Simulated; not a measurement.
Which arrangement of a defect in β-Ga2O3 is lowest?

Calculated with an electronic-structure code (density functional theory, PAW, plane waves); no spin–orbit coupling unless a column names it. Supercell Ga63O96Ge, charge +1, a = 12.277 Å, b = 12.189 Å, c = 11.621 Å, α = 90.00°, β = 103.72°, γ = 90.00°, the single k point (¼, ¼, ¼) without its symmetry partners. All starts hold the same atoms, so total energies compare directly. Each was relaxed with PBEsol in a fixed cell; other functionals are single points on PBEsol atoms.

Starts (places in fractions of the cell):
- start 1: Ge started on a Ga site at (0.659, 0.500, 0.657)
- start 2: Ge started on a Ga site at (0.410, 0.375, 0.602)

Problem. Which start is likely to end lowest, and by about how much?

Solution. PBEsol: start 2, by 0.04 eV over the next; r²SCAN: start 2, by 0.15 eV over the next; HSE06: start 2, by 0.14 eV over the next.

| start | PBEsol energy above the lowest (eV) | r²SCAN energy above the lowest (eV) | HSE06 energy above the lowest (eV) | moment (μB; PBEsol, HSE06) | nearest atoms at the end (Å) |
| --- | --- | --- | --- | --- | --- |
| start 1 | 0.04 | 0.15 | 0.14 | 0 (no spin) | O 1.88, O 1.88, O 1.89, O 1.94 |
| start 2 | 0.00 | 0.00 | 0.00 | 0 (no spin) | O 1.77, O 1.77, O 1.77, O 1.79 |

The functionals agree on the lowest. By HSE06 the Boltzmann weight of the second against the lowest is about 0.2 at 1000 K, before site counts and vibrations.

Nearest atoms count from the first placed atom, else from the first vacant site. Each end is a point of small forces, not tested as a minimum, and a lower structure may exist that no start reached.

Wall-clock times with 160 atoms in the input: r2SCAN single point (2 runs), 7.6 to 13 s each; PBEsol relaxation (2 runs), 9.6 to 15 s each; HSE06 single point (2 runs), 1.9 to 2.8 min each. They ran on one NVIDIA GB200 or GB300 GPU, with 8 threads of Arm Neoverse V2. Each time covers all that its run computed. The hosts were shared with other jobs. The program was a development build.
